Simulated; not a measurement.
# Phonons of LaTe₂ (UAs2-type structure)

Computed with an electronic-structure code (plane waves, PAW, 420 eV cutoff): PBEsol, scalar-relativistic, no spin polarisation, Gaussian smearing of 0.15 eV; PAW files: the program's generated set soft_2.

```
La Te
1.0
     4.49940    0.00000    0.00000
     0.00000    4.49940    0.00000
     0.00000    0.00000    9.09289
La Te
2 4
Direct
  0.50000 0.00000 0.27357
  0.00000 0.50000 0.72643
  0.50000 0.00000 0.63516
  0.00000 0.50000 0.36484
  0.00000 0.00000 0.00000
  0.50000 0.50000 0.00000
```

The start was a prototype's sites filled with these elements; the Crystallography Open Database holds the compound in this structure.

Force constants come from finite displacements in a 2×2×1 supercell (the unit cell's 8×8×4 k-mesh, folded to it); the long-range dipole term is not included. Points in reciprocal vectors of this cell: Γ = (0.000, 0.000, 0.000), X = (0.000, 0.500, 0.000), M = (0.500, 0.500, 0.000), Z = (0.000, 0.000, 0.500), R = (0.000, 0.500, 0.500), A = (0.500, 0.500, 0.500).

The supercell isn't repeated along every axis, so wave vectors with a part along such an axis can't be had from it and are left out, and thermodynamic sums miss that dispersion.

Frequencies at the named points (cm⁻¹, imaginary ones negative):
```tsv
point	ω (cm⁻¹)
Γ	0 0 0 57 57 70 70 98 108 118 118 118 119 119 120 129 152 152
X	36 36 61 61 88 88 93 93 95 95 96 96 106 106 129 129 136 136
M	67 67 71 71 78 78 80 80 94 94 109 109 120 120 129 129 144 144
```

Q: Is the structure dynamically stable along this path, and where does the spectrum end?

A: Not settled: a branch is imaginary, down to 27i cm⁻¹ between Γ and X, but only at interpolated points; at the wave vectors that fit the supercell all modes are real. The highest frequency is 152 cm⁻¹, at Γ. Points that don't fit the supercell are interpolated.

The compound is known in this structure, so the unstable mode may be the calculation's: soft modes are sensitive to the volume, the k-mesh, the supercell and spin–orbit coupling, and real crystals can be held by temperature.

The crystal is a metal or nearly so; low and unstable modes depend on mesh and smearing.

Run time: 5 min on 4 threads of Intel(R) Xeon(R) 6975P-C (Granite Rapids), on a shared host, peak memory 6 GiB.

No spin–orbit coupling, a notable omission for heavy elements.
